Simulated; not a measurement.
Ge: the change of energy above lowest point and pressure with volume per atom

Equation of state of a cubic crystal from periodic Kohn-Sham density functional theory without spin; pressure of the converged LAPW basis. The results are calculated, by a development build.

Cell of the first row (space group Fd-3m, No. 227):
```
cell vectors (Å)
   0.0000     2.8024     2.8024
   2.8024     0.0000     2.8024
   2.8024     2.8024     0.0000
atoms (fractions of the cell vectors)
Ge  0.00000  0.00000  0.00000
Ge  0.25000  0.25000  0.25000
```

Settings of every row: formula Ge; structure type diamond; functional r2SCAN; spin treatment none; k mesh 10x10x10; occupation method fermi-dirac; occupation width 0.1 eV; datasets all-electron LAPW; dirac inner shells no; nucleus point.

```csv
row,volume per atom (Å³),energy above lowest point (meV/atom),pressure (GPa)
1,22.009,7.47,2.975
2,22.726,0,0.439
3,23.444,?,?
4,24.162,14.32,-3.4
5,24.879,32.93,-4.863
```

Question: what energy above lowest point and pressure should row 3 give?

Worked fit of energy above lowest point. Take u = (V_r/V)^(2/3) − 1 with V_r = 23.444 Å³ an atom, which is twice the finite (Eulerian) strain; such expansions in the strain, on which the Birch-Murnaghan equation of state is built, carry the rest volume and the bulk modulus. The shown rows have u = 0.04301, 0.02095, -0.01991, -0.03883. Least squares give energy above lowest point = 2.834 − 357.3 × u + 10791.8 × u² meV/atom; a straight line predicts inner rows, each left out in turn, worse (root mean square 10 against 0.23 meV/atom). The rows lie off it by 0.04, -0.09, 0.09, -0.05 (root mean square 0.071 meV/atom). Its lowest point lies at u = 0.0166, or V = 22.87 Å³ an atom, and the curvature there gives the bulk modulus at fixed shape and fractions, B = (4/9)(1 + u)² E″(u)/V = 69.4 GPa. The withheld row has u = 0, so the fit gives 2.834 − 357.3 × (0) + 10791.8 × (0)² = 2.83 meV/atom.

The calculation gave 2.89 meV/atom. The fit lies 0.06 meV/atom (2.1 % of the value, 0.18 % of the column's range) below it; its largest miss of a shown row is 0.09 meV/atom.

Worked fit of pressure. Take u = (V_r/V)^(2/3) − 1 with V_r = 23.444 Å³ an atom, which is twice the finite (Eulerian) strain; such expansions in the strain, on which the Birch-Murnaghan equation of state is built, carry the rest volume and the bulk modulus. The shown rows have u = 0.04301, 0.02095, -0.01991, -0.03883. Least squares give pressure = −1.6594 + 94.311 × u + 309.12 × u² GPa; a straight line predicts inner rows, each left out in turn, worse (root mean square 0.3 against 0.035 GPa). The rows lie off it by 0.006, -0.013, 0.015, -0.008 (root mean square 0.011 GPa). The pressure vanishes at u = 0.0167, or V = 22.87 Å³ an atom, and there the bulk modulus at fixed shape and fractions is B = −V dP/dV = (2/3)(1 + u) dP/du = 70.9 GPa. The withheld row has u = 0, so the fit gives −1.6594 + 94.311 × (0) + 309.12 × (0)² = -1.659 GPa.

The calculation gave -1.656 GPa. The fit lies 0.003 GPa (0.038 % of the column's range) below it; its largest miss of a shown row is 0.015 GPa.
